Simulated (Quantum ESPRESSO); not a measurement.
# ZnAs (Cmmm) in Quantum ESPRESSO: reference runs

Reference runs on ZnAs: the cell as given.

Program: Quantum ESPRESSO 7.5. These are calculated values, not measurements. Logs are shortened: lines on timing, memory, paths and dates and some standing lists are left out, and cuts for length are marked.

## 1. The structure

The structure is orthorhombic, space group Cmmm (No. 65). The conventional cell has a = 3.340 Å, b = 4.790 Å, c = 4.649 Å, α = 90.00°, β = 90.00°, γ = 90.00°. Zn (site symmetry mmm) has 4 As at 2.86 Å and 4 Zn at 2.92 Å as nearest neighbours. As (site symmetry mmm) has 4 Zn at 2.86 Å and 4 As at 2.92 Å as nearest neighbours.

The cell was built by a generator and needn't be a form met in nature.

## 2. Single point, PBE

pw.in reads:

```
&CONTROL
  calculation = 'scf'
  prefix = 'pwscf'
  outdir = './tmp'
  pseudo_dir = './pseudo'
  tprnfor = .true.
  tstress = .true.
  disk_io = 'low'
/
&SYSTEM
  ibrav = 0
  nat = 2
  ntyp = 2
  ecutwfc = 55
  ecutrho = 440
  nbnd = 19
  occupations = 'smearing'
  smearing = 'fd'
  degauss = 0.00367493
/
&ELECTRONS
  conv_thr = 4d-10
  electron_maxstep = 120
  mixing_beta = 0.5
/
ATOMIC_SPECIES
Zn    65.3800 Zn_pbe_v1.uspp.F.UPF
As    74.9216 As.pbe-n-rrkjus_psl.0.2.UPF
CELL_PARAMETERS angstrom
   1.6700202600   -2.3949918400    0.0000000000
   1.6700202600    2.3949918400    0.0000000000
   0.0000000000    0.0000000000    4.6492346500
ATOMIC_POSITIONS crystal
Zn     0.5000000000    0.5000000000    0.5000000000
As     0.0000000000    0.0000000000    0.0000000000
K_POINTS automatic
10 10 6 0 0 0
```

pp_density.in reads:

```
&INPUTPP
  prefix = 'pwscf'
  outdir = './tmp'
  filplot = 'density.dat'
  plot_num = 0
/
&PLOT
  nfile = 1
  filepp(1) = 'density.dat'
  iflag = 3
  output_format = 6
  fileout = 'density.cube'
/
```

pp_potential.in reads:

```
&INPUTPP
  prefix = 'pwscf'
  outdir = './tmp'
  filplot = 'potential.dat'
  plot_num = 11
/
&PLOT
  nfile = 1
  filepp(1) = 'potential.dat'
  iflag = 3
  output_format = 6
  fileout = 'potential.cube'
/
```

Potentials or basis: SSSP 1.3 efficiency PBE.

Run with:

```console
OMP_NUM_THREADS=1 pw.x -in pw.in > pw.out
OMP_NUM_THREADS=1 pp.x -in pp_density.in > pp_density.out
OMP_NUM_THREADS=1 pp.x -in pp_potential.in > pp_potential.out
```

pw.out:

```text
This program is part of the open-source Quantum ESPRESSO suite
     for quantum simulation of materials; please cite
         "P. Giannozzi et al., J. Phys.:Condens. Matter 21 395502 (2009);
         "P. Giannozzi et al., J. Phys.:Condens. Matter 29 465901 (2017);
         "P. Giannozzi et al., J. Chem. Phys. 152 154105 (2020);
     in publications or presentations arising from this work. More details at

     Message from routine setup:
     using ibrav=0 with symmetry is DISCOURAGED, use correct ibrav instead

     G-vector sticks info
     --------------------
     sticks:   dense  smooth     PW     G-vecs:    dense   smooth      PW
     Sum        1003     495    165                39149    13811    2575

     Using Slab Decomposition

     bravais-lattice index     =            0
     lattice parameter (alat)  =       5.5175  a.u.
     unit-cell volume          =     250.9770 (a.u.)^3
     number of atoms/cell      =            2
     number of atomic types    =            2
     number of electrons       =        25.00
     number of Kohn-Sham states=           19
     kinetic-energy cutoff     =      55.0000  Ry
     charge density cutoff     =     440.0000  Ry
     scf convergence threshold =      4.0E-10
     mixing beta               =       0.5000
     number of iterations used =            8  plain     mixing
     Exchange-correlation= PBE
                           (   1   4   3   4   0   0   0)

     celldm(1)=   5.517532  celldm(2)=   0.000000  celldm(3)=   0.000000
     celldm(4)=   0.000000  celldm(5)=   0.000000  celldm(6)=   0.000000

     crystal axes: (cart. coord. in units of alat)
               a(1) = (   0.571973  -0.820272   0.000000 )
               a(2) = (   0.571973   0.820272   0.000000 )
               a(3) = (   0.000000   0.000000   1.592339 )

     reciprocal axes: (cart. coord. in units 2 pi/alat)
               b(1) = (  0.874167 -0.609554  0.000000 )
               b(2) = (  0.874167  0.609554 -0.000000 )
               b(3) = ( -0.000000  0.000000  0.628007 )

     PseudoPot. # 1 for Zn read from file:
     Zn_pbe_v1.uspp.F.UPF
     Pseudo is Ultrasoft, Zval = 20.0
     Generated by new atomic code, or converted to UPF format
     Using radial grid of  943 points,  6 beta functions with:
                l(1) =   0
                l(2) =   0
                l(3) =   1
                l(4) =   1
                l(5) =   2
                l(6) =   2
     Q(r) pseudized with  8 coefficients,  rinner =    1.100   1.100   1.100
                                                       1.100   1.100

     PseudoPot. # 2 for As read from file:
     As.pbe-n-rrkjus_psl.0.2.UPF
     Pseudo is Ultrasoft + core correction, Zval =  5.0
     Generated using "atomic" code by A. Dal Corso  v.5.0.99 svn rev. 10869
     Using radial grid of 1209 points,  4 beta functions with:
                l(1) =   0
                l(2) =   0
                l(3) =   1
                l(4) =   1
     Q(r) pseudized with 0 coefficients

     atomic species   valence    mass     pseudopotential
     Zn               20.00    65.38000     Zn( 1.00)
     As                5.00    74.92160     As( 1.00)

      8 Sym. Ops., with inversion, found

   Cartesian axes

     site n.     atom                  positions (alat units)
         1        Zn     tau(   1) = (   0.5719733   0.0000000   0.7961694  )
         2        As     tau(   2) = (   0.0000000   0.0000000   0.0000000  )

     number of k points=   124  Fermi-Dirac smearing, width (Ry)=  0.0037

     Number of k-points >= 100: set verbosity='high' to print them.

     Dense  grid:    39149 G-vectors     FFT dimensions: (  40,  40,  60)

     Smooth grid:    13811 G-vectors     FFT dimensions: (  27,  27,  45)

     Initial potential from superposition of free atoms

     starting charge      24.9996, renormalised to      25.0000
     Starting wfcs are   17 randomized atomic wfcs +    2 random wfcs

     Self-consistent Calculation

     iteration #  1     ecut=    55.00 Ry     beta= 0.50
     Davidson diagonalization with overlap
     ethr =  1.00E-02,  avg # of iterations =  4.4

     Threshold (ethr) on eigenvalues was too large:
     Diagonalizing with lowered threshold

     Davidson diagonalization with overlap
     ethr =  2.47E-04,  avg # of iterations =  1.7

     total energy              =    -479.68811503 Ry
     estimated scf accuracy    <       0.06113156 Ry

     iteration #  2     ecut=    55.00 Ry     beta= 0.50
     Davidson diagonalization with overlap
     ethr =  2.45E-04,  avg # of iterations =  2.2

     total energy              =    -479.70497762 Ry
     estimated scf accuracy    <       0.04887918 Ry

     iteration #  3     ecut=    55.00 Ry     beta= 0.50
     Davidson diagonalization with overlap
     ethr =  1.96E-04,  avg # of iterations =  1.9

     total energy              =    -479.71313598 Ry
     estimated scf accuracy    <       0.00064270 Ry

     iteration #  4     ecut=    55.00 Ry     beta= 0.50
     Davidson diagonalization with overlap
     ethr =  2.57E-06,  avg # of iterations =  3.6

     total energy              =    -479.71320506 Ry
     estimated scf accuracy    <       0.00004108 Ry

     iteration #  5     ecut=    55.00 Ry     beta= 0.50
     Davidson diagonalization with overlap
     ethr =  1.64E-07,  avg # of iterations =  2.0

     total energy              =    -479.71321336 Ry
     estimated scf accuracy    <       0.00000194 Ry

     iteration #  6     ecut=    55.00 Ry     beta= 0.50
     Davidson diagonalization with overlap
     ethr =  7.75E-09,  avg # of iterations =  2.0

     total energy              =    -479.71321385 Ry
     estimated scf accuracy    <       0.00000047 Ry

     iteration #  7     ecut=    55.00 Ry     beta= 0.50
     Davidson diagonalization with overlap
     ethr =  1.88E-09,  avg # of iterations =  2.0

     total energy              =    -479.71321390 Ry
     estimated scf accuracy    <          9.2E-09 Ry

     iteration #  8     ecut=    55.00 Ry     beta= 0.50
     Davidson diagonalization with overlap
     ethr =  3.70E-11,  avg # of iterations =  2.0

     total energy              =    -479.71321390 Ry
     estimated scf accuracy    <          1.7E-09 Ry

     iteration #  9     ecut=    55.00 Ry     beta= 0.50
     Davidson diagonalization with overlap
     ethr =  6.87E-12,  avg # of iterations =  2.0

     End of self-consistent calculation

     Number of k-points >= 100: set verbosity='high' to print the bands.

     the Fermi energy is     9.6916 ev

!    total energy              =    -479.71321390 Ry
     estimated scf accuracy    <          9.5E-11 Ry
     smearing contrib. (-TS)   =      -0.00067317 Ry
     internal energy E=F+TS    =    -479.71254073 Ry

     The total energy is F=E-TS. E is the sum of the following terms:
     one-electron contribution =    -457.01235776 Ry
     hartree contribution      =     236.30247641 Ry
     xc contribution           =     -51.30309759 Ry
     ewald contribution        =    -207.69956178 Ry

     convergence has been achieved in   9 iterations

     Forces acting on atoms (cartesian axes, Ry/au):

     atom    1 type  1   force =     0.00000000    0.00000000    0.00000000
     atom    2 type  2   force =     0.00000000    0.00000000    0.00000000

     Total force =     0.000000     Total SCF correction =     0.000000

     Computing stress (Cartesian axis) and pressure

          total   stress  (Ry/bohr**3)                   (kbar)     P=      -22.15
   0.00003397  -0.00000000   0.00000000            5.00       -0.00        0.00
   0.00000000  -0.00009193   0.00000000            0.00      -13.52        0.00
   0.00000000   0.00000000  -0.00039384            0.00        0.00      -57.94

=------------------------------------------------------------------------------=
   JOB DONE.
=------------------------------------------------------------------------------=
```

Wall time 35 s (1 thread of Intel Xeon 6975P-C (Granite Rapids), shared host); peak memory 0.24 GiB.

What came out:

| Property | Result |
| --- | --- |
| Free energy | -6526.8308 eV |
| Pressure | -2.2 GPa |
| Band gap on the k mesh | none (metal or under the smearing width) |

Stress tensor (GPa, compression positive):
```
 0.50  0.00  0.00
 0.00 -1.35  0.00
 0.00  0.00 -5.79
```
